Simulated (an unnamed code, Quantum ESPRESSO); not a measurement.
# Gate doping of honeycomb SiC, 1 layer, part 2 of 7

Aim: where the induced charge goes and how the bands change when honeycomb SiC, 1 layer is doped by a gate.

Quantum ESPRESSO 7.5; plane-wave DFT, PBE, GBRV ultrasoft pseudopotentials; geometry by the unnamed code with PAW datasets.

So far: The starting structure; Relaxation with the unnamed code.

## (3) Self-consistent run: neutral sheet, no gate

The neutral sheet is the reference for densities and bands.

Level of this step: plane-wave DFT, PBE, GBRV ultrasoft pseudopotentials (Quantum ESPRESSO 7.5).

Contents of g0.in:

```
&control
  prefix = 'g0'
  outdir = './out'
  pseudo_dir = './pseudo'
  calculation = 'scf'
  tprnfor = .true.
  tefield = .true.
  dipfield = .true.
/
&system
  ibrav = 0
  nat = 2
  ntyp = 2
  ecutwfc = 40
  ecutrho = 200
  occupations = 'smearing'
  smearing = 'fd'
  degauss = 0.004
  edir = 3
  emaxpos = 0.251636
  eopreg = 0.01
  eamp = 0.0
  nbnd = 10
/
&electrons
  conv_thr = 1e-07
  mixing_beta = 0.4
  electron_maxstep = 120
  mixing_mode = 'local-TF'
/
ATOMIC_SPECIES
  C   12.0110  c_pbe_v1.2.uspp.F.UPF
  Si  28.0850  si_pbe_v1.uspp.F.UPF
CELL_PARAMETERS angstrom
  3.09662402706188 0.00000000000000 -0.00000000000000
  -1.54831201353094 2.68175507340486 0.00000000000000
  -0.00000000000000 0.00000000000000 22.00000000000000
ATOMIC_POSITIONS crystal
  C   0.666666666667 0.333333333333 0.500000495141
  Si  0.333333333333 0.666666666667 0.499999504859
K_POINTS automatic
  12 12 1 0 0 0
```

On the command line:

```console
$ OMP_NUM_THREADS=1 mpirun -n 2 pw.x -nk 2 -in g0.in > g0.out
```

The program printed:

```text
Program PWSCF v.7.5 starts
[citation notice left out]

     Parallel version (MPI & OpenMP), running on       2 processor cores
     Number of MPI processes:                 2
     Threads/MPI process:                     1

     MPI processes distributed on     1 nodes
[...]
Current dimensions of program PWSCF are:
     Max number of different atomic species (ntypx) = 10
     Max number of k-points (npk) =  40000
     Max angular momentum in pseudopotentials (lmaxx) =  4
     Presently no symmetry can be used with electric field

     K-points division:     npool     =       2
     Subspace diagonalization in iterative solution of the eigenvalue problem:
     a serial algorithm will be used

     G-vector sticks info
     --------------------
     sticks:   dense  smooth     PW     G-vecs:    dense   smooth      PW
     Sum         475     379    121                58861    42161    8341

     Using Slab Decomposition

     bravais-lattice index     =            0
     lattice parameter (alat)  =       5.8518  a.u.
     unit-cell volume          =    1232.8972 (a.u.)^3
     number of atoms/cell      =            2
     number of atomic types    =            2
     number of electrons       =         8.00
     number of Kohn-Sham states=           10
     kinetic-energy cutoff     =      40.0000  Ry
     charge density cutoff     =     200.0000  Ry
     scf convergence threshold =      1.0E-07
     mixing beta               =       0.4000
     number of iterations used =            8  local-TF  mixing
     Exchange-correlation= SLA  PW   PBE  PBE
                           (   1   4   3   4   0   0   0)

     celldm(1)=   5.851771  celldm(2)=   0.000000  celldm(3)=   0.000000
     celldm(4)=   0.000000  celldm(5)=   0.000000  celldm(6)=   0.000000

     crystal axes: (cart. coord. in units of alat)
               a(1) = (   1.000000   0.000000  -0.000000 )
               a(2) = (  -0.500000   0.866025   0.000000 )
               a(3) = (  -0.000000   0.000000   7.104511 )

     reciprocal axes: (cart. coord. in units 2 pi/alat)
               b(1) = (  1.000000  0.577350  0.000000 )
               b(2) = ( -0.000000  1.154701 -0.000000 )
               b(3) = (  0.000000  0.000000  0.140756 )

     PseudoPot. # 1 for C  read from file:
     ./pseudo/c_pbe_v1.2.uspp.F.UPF
     Pseudo is Ultrasoft + core correction, Zval =  4.0
     Generated by new atomic code, or converted to UPF format
     Using radial grid of  721 points,  4 beta functions with:
                l(1) =   0
                l(2) =   0
                l(3) =   1
                l(4) =   1
     Q(r) pseudized with  8 coefficients,  rinner =    1.100   1.100   1.100

     PseudoPot. # 2 for Si read from file:
     ./pseudo/si_pbe_v1.uspp.F.UPF
     Pseudo is Ultrasoft + core correction, Zval =  4.0
     Generated by new atomic code, or converted to UPF format
     Using radial grid of  899 points,  6 beta functions with:
                l(1) =   0
                l(2) =   0
                l(3) =   1
                l(4) =   1
                l(5) =   2
                l(6) =   2
     Q(r) pseudized with  8 coefficients,  rinner =    0.900   0.900   0.900
                                                       0.900   0.900

     atomic species   valence    mass     pseudopotential
     C                 4.00    12.01100     C ( 1.00)
     Si                4.00    28.08500     Si( 1.00)

     No symmetry found

   Cartesian axes

     site n.     atom                  positions (alat units)
         1        C      tau(   1) = (   0.5000000   0.2886751   3.5522591  )
         2        Si     tau(   2) = (  -0.0000000   0.5773503   3.5522521  )

     number of k points=    74  Fermi-Dirac smearing, width (Ry)=  0.0040
                       cart. coord. in units 2pi/alat
        k(    1) = (   0.0000000   0.0000000   0.0000000), wk =   0.0138889
        k(    2) = (   0.0000000   0.0962250   0.0000000), wk =   0.0277778
        k(    3) = (   0.0000000   0.1924501   0.0000000), wk =   0.0277778
        k(    4) = (   0.0000000   0.2886751   0.0000000), wk =   0.0277778
        k(    5) = (   0.0000000   0.3849002   0.0000000), wk =   0.0277778
        k(    6) = (   0.0000000   0.4811252   0.0000000), wk =   0.0277778
        k(    7) = (   0.0000000  -0.5773503   0.0000000), wk =   0.0138889
        k(    8) = (   0.0833333   0.0481125   0.0000000), wk =   0.0277778
        k(    9) = (   0.0833333   0.1443376   0.0000000), wk =   0.0277778
        k(   10) = (   0.0833333   0.2405626   0.0000000), wk =   0.0277778
[...]
k(   74) = (  -0.5000000  -0.8660254   0.0000000), wk =   0.0138889

     Dense  grid:    58861 G-vectors     FFT dimensions: (  27,  27, 192)

     Smooth grid:    42161 G-vectors     FFT dimensions: (  24,  24, 180)

     Initial potential from superposition of free atoms

     starting charge       7.9993, renormalised to       8.0000

     negative rho (up, down):  5.897E-04 0.000E+00

     Adding external electric field

     Computed dipole along edir(3) :
        Dipole               -0.0000 Ry au,         -0.0000 Debye
        Dipole field         -0.0000 Ry au,

        Potential amp.        0.0000 Ry
        Total length         41.1582 bohr

     Starting wfcs are    8 randomized atomic wfcs +    2 random wfcs

     Self-consistent Calculation

     iteration #  1     ecut=    40.00 Ry     beta= 0.40
     Davidson diagonalization with overlap
     ethr =  1.00E-02,  avg # of iterations =  7.3

     negative rho (up, down):  1.467E-05 0.000E+00

     Adding external electric field

     Computed dipole along edir(3) :
        Dipole               -0.0578 Ry au,         -0.1470 Debye
        Dipole field         -0.0006 Ry au,

        Potential amp.        0.0485 Ry
        Total length         41.1582 bohr

     total energy              =     -21.07694895 Ry
     estimated scf accuracy    <       0.69265131 Ry

     iteration #  2     ecut=    40.00 Ry     beta= 0.40
[...]
negative rho (up, down):  2.099E-07 0.000E+00

[...]
Dipole               -0.1590 Ry au,         -0.4040 Debye
[...]
Dipole               -0.4047 Ry au,         -1.0287 Debye
[...]
total energy              =     -21.04687756 Ry
     estimated scf accuracy    <       0.00681914 Ry

     iteration #  6     ecut=    40.00 Ry     beta= 0.40
[...]
Dipole               -0.4377 Ry au,         -1.1124 Debye
[...]
total energy              =     -21.04653835 Ry
     estimated scf accuracy    <       0.00540057 Ry

     iteration #  7     ecut=    40.00 Ry     beta= 0.40
[...]
negative rho (up, down):  9.240E-03 0.000E+00

[...]
Dipole               -0.2549 Ry au,         -0.6479 Debye
[...]
total energy              =     -21.04471522 Ry
     estimated scf accuracy    <       0.00460496 Ry

     iteration #  8     ecut=    40.00 Ry     beta= 0.40
[...]
negative rho (up, down):  6.357E-03 0.000E+00

[...]
Dipole               -0.1493 Ry au,         -0.3795 Debye
[...]
total energy              =     -21.04403361 Ry
     estimated scf accuracy    <       0.00262153 Ry

     iteration #  9     ecut=    40.00 Ry     beta= 0.40
[...]
negative rho (up, down):  2.294E-03 0.000E+00

[...]
Dipole               -0.0752 Ry au,         -0.1911 Debye
[...]
total energy              =     -21.04341103 Ry
     estimated scf accuracy    <       0.00154428 Ry

     iteration # 10     ecut=    40.00 Ry     beta= 0.40
[...]
negative rho (up, down):  4.504E-03 0.000E+00

[...]
Dipole               -0.0206 Ry au,         -0.0525 Debye
[...]
total energy              =     -21.04335341 Ry
     estimated scf accuracy    <       0.00049194 Ry

     iteration # 11     ecut=    40.00 Ry     beta= 0.40
[...]
c_bands:  1 eigenvalues not converged
[...]
negative rho (up, down):  3.623E-03 0.000E+00

[...]
Dipole               -0.0162 Ry au,         -0.0413 Debye
[...]
total energy              =     -21.04332411 Ry
     estimated scf accuracy    <       0.00019418 Ry

     iteration # 12     ecut=    40.00 Ry     beta= 0.40
[...]
negative rho (up, down):  2.259E-03 0.000E+00

[...]
Dipole               -0.0075 Ry au,         -0.0192 Debye
[...]
total energy              =     -21.04331034 Ry
     estimated scf accuracy    <       0.00006083 Ry

     iteration # 13     ecut=    40.00 Ry     beta= 0.40
[...]
negative rho (up, down):  1.494E-03 0.000E+00

[...]
Dipole               -0.0059 Ry au,         -0.0151 Debye
[...]
total energy              =     -21.04329757 Ry
     estimated scf accuracy    <       0.00001046 Ry

     iteration # 14     ecut=    40.00 Ry     beta= 0.40
[...]
negative rho (up, down):  8.136E-04 0.000E+00

[...]
Dipole               -0.0010 Ry au,         -0.0025 Debye
[...]
total energy              =     -21.04329429 Ry
     estimated scf accuracy    <       0.00000487 Ry

     iteration # 15     ecut=    40.00 Ry     beta= 0.40
[...]
negative rho (up, down):  6.639E-04 0.000E+00

[...]
Dipole               -0.0002 Ry au,         -0.0005 Debye
[...]
total energy              =     -21.04329641 Ry
     estimated scf accuracy    <       0.00000078 Ry

     iteration # 16     ecut=    40.00 Ry     beta= 0.40
[...]
negative rho (up, down):  6.363E-04 0.000E+00

[...]
Dipole               -0.0003 Ry au,         -0.0008 Debye
[...]
total energy              =     -21.04329645 Ry
     estimated scf accuracy    <       0.00000029 Ry

     iteration # 17     ecut=    40.00 Ry     beta= 0.40
[...]
negative rho (up, down):  6.544E-04 0.000E+00

[...]
Dipole               -0.0003 Ry au,         -0.0007 Debye
[...]
End of self-consistent calculation

          k = 0.0000 0.0000 0.0000 (  5213 PWs)   bands (ev):

   -17.0574  -7.1396  -4.7168  -4.7168  -0.3136   1.2003   1.3016   2.0963
     2.1525   3.2885

          k = 0.0000 0.0962 0.0000 (  5219 PWs)   bands (ev):

   -16.9433  -7.0201  -5.2170  -4.8526  -0.1252   1.3350   1.4498   2.2597
     2.2822   3.4127

          k = 0.0000 0.1925 0.0000 (  5220 PWs)   bands (ev):

   -16.6050  -6.6652  -6.4173  -5.1889   0.3132   1.7196   1.8782   2.5288
     2.6371   3.1984

          k = 0.0000 0.2887 0.0000 (  5246 PWs)   bands (ev):

   -16.0561  -7.8914  -6.0897  -5.5867   0.7630   2.0369   2.2549   2.6841
     2.8929   3.6921

          k = 0.0000 0.3849 0.0000 (  5284 PWs)   bands (ev):

   -15.3326  -9.3776  -5.9334  -5.3329   0.7789   1.0246   2.6850   3.6230
     3.6639   4.5755

          k = 0.0000 0.4811 0.0000 (  5296 PWs)   bands (ev):

   -14.5454 -10.6557  -6.1628  -4.5187  -0.2269   0.5626   3.7163   4.8323
     4.9536   5.7619

[...]
the Fermi energy is    -2.0981 ev

!    total energy              =     -21.04329647 Ry
     estimated scf accuracy    <       0.00000007 Ry
     smearing contrib. (-TS)   =      -0.00000000 Ry
     internal energy E=F+TS    =     -21.04329647 Ry

     The total energy is F=E-TS. E is the sum of the following terms:
     one-electron contribution =    -153.79661129 Ry
     hartree contribution      =      78.22677967 Ry
     xc contribution           =      -7.95520343 Ry
     ewald contribution        =      62.48173857 Ry
     electric field correction =       0.00000000 Ry

     convergence has been achieved in  17 iterations

     negative rho (up, down):  6.544E-04 0.000E+00

     Forces acting on atoms (cartesian axes, Ry/au):

     atom    1 type  1   force =    -0.00000005    0.00000011    0.00000775
     atom    2 type  2   force =     0.00000005   -0.00000011   -0.00000775

     Total force =     0.000011     Total SCF correction =     0.000249
     SCF correction compared to forces is large: reduce conv_thr to get better values

[...]
=------------------------------------------------------------------------------=
   JOB DONE.
=------------------------------------------------------------------------------=
```

Numbers from this step:

| Item | Value |
| --- | --- |
| free energy | -286.3086 eV |
| Fermi energy | -2.098 eV |
| dipole along the normal | -1.46e-4 e·Å |
| valence top, on the run's zero | -3.381 eV |
| conduction bottom, on the run's zero | -0.8336 eV |
| gap by band count | 2.548 eV |

The run needed 17 iterations to bring the estimated error under 1e-07 Ry.

## (4) Density by pp.x

plot_num = 0 writes the valence density.

Contents of g0.rho.in:

```
&inputpp
  prefix = 'g0'
  outdir = './out'
  filplot = 'g0.rho.dat'
  plot_num = 0
/
```

On the command line:

```console
$ OMP_NUM_THREADS=1 mpirun -n 2 pp.x -in g0.rho.in > g0.rho.out
```

The program printed:

```text
[banner, memory and clock lines left out]
Program POST-PROC v.7.5 starts

          URL

     ./out/g0.save/

     IMPORTANT: XC functional enforced from input :
     Exchange-correlation= PBE
                           (   1   4   3   4   0   0   0)
     Any further DFT definition will be discarded
     Please, verify this is what you really want

     negative rho (up, down):  6.544E-04 0.000E+00

     Adding external electric field

     Computed dipole along edir(3) :
        Dipole               -0.0003 Ry au,         -0.0007 Debye
        Dipole field         -0.0000 Ry au,

        Potential amp.        0.0002 Ry
        Total length         41.1582 bohr

     Calling punch_plot, plot_num =   0
     Writing data to file  g0.rho.dat
     Message from routine chdens:
     namelist plot not found or invalid, exiting
```

Numbers from this step:

| Item | Value |
| --- | --- |
| electrons by integration | 8.000 e |

Mean over planes. Valence density, planar mean against z:

```tsv
z (Å)	valence density, planar mean (e/Å³)
7.0	2.3e-5
7.5	1.1e-4
8.0	4.7e-4
8.5	0.00210
9.0	0.00917
9.5	0.0388
10.0	0.152
10.5	0.434
11.0	0.663
11.5	0.434
12.0	0.152
12.5	0.0388
13.0	0.00917
13.5	0.00210
14.0	4.7e-4
14.5	1.1e-4
15.0	2.3e-5
```

Valence density in the ca plane at fractional y = 0.333, with atoms of C within 0.2 Å of it. It is the smooth field of the valence electrons, not physical close to the nuclei.

Ten steps, logarithmic in the rise over the least value, from '0' (0.0 e/Å³) to '9' (1.6 e/Å³), each cell a mean:
```
00000000000000000134688875310000000000000000
00000000000000000135799985310000000000000000
00000000000000000135799986320000000000000000
00000000000000000135799975310000000000000000
00000000000000000124688865310000000000000000
00000000000000000124567654210000000000000000
00000000000000000123566654210000000000000000
00000000000000000124567764210000000000000000
```
Columns run along c (16.0 Å, from fractional 0.14 to 0.86 of the cell), rows up along a (3.1 Å). Atoms in or near the plane, at fractional coordinates: C at (0.50, 0.67).

## (5) Electrostatic potential

The neutral sheet's potential is written as the reference.

Contents of g0.pot.in:

```
&inputpp
  prefix = 'g0'
  outdir = './out'
  filplot = 'g0.pot.dat'
  plot_num = 11
/
```

On the command line:

```console
$ OMP_NUM_THREADS=1 mpirun -n 2 pp.x -in g0.pot.in > g0.pot.out
```

[end of part 2 of 7]

[Logs are printed without paths, hosts, clocks, repeated set-up lines and the standing remarks that a program may print on its own settings, such as how far it seeks lower states.]

[Hosts, paths, dates, database ids (printed as entryN), source tags and the programs' standing remarks are cut or masked in the printed files.]

[Maps of the electrostatic potential energy from the unnamed code leave out the sawtooth potential of an applied field or a dipole correction, so their vacuum need not be flat; planar profiles and work functions include it.]
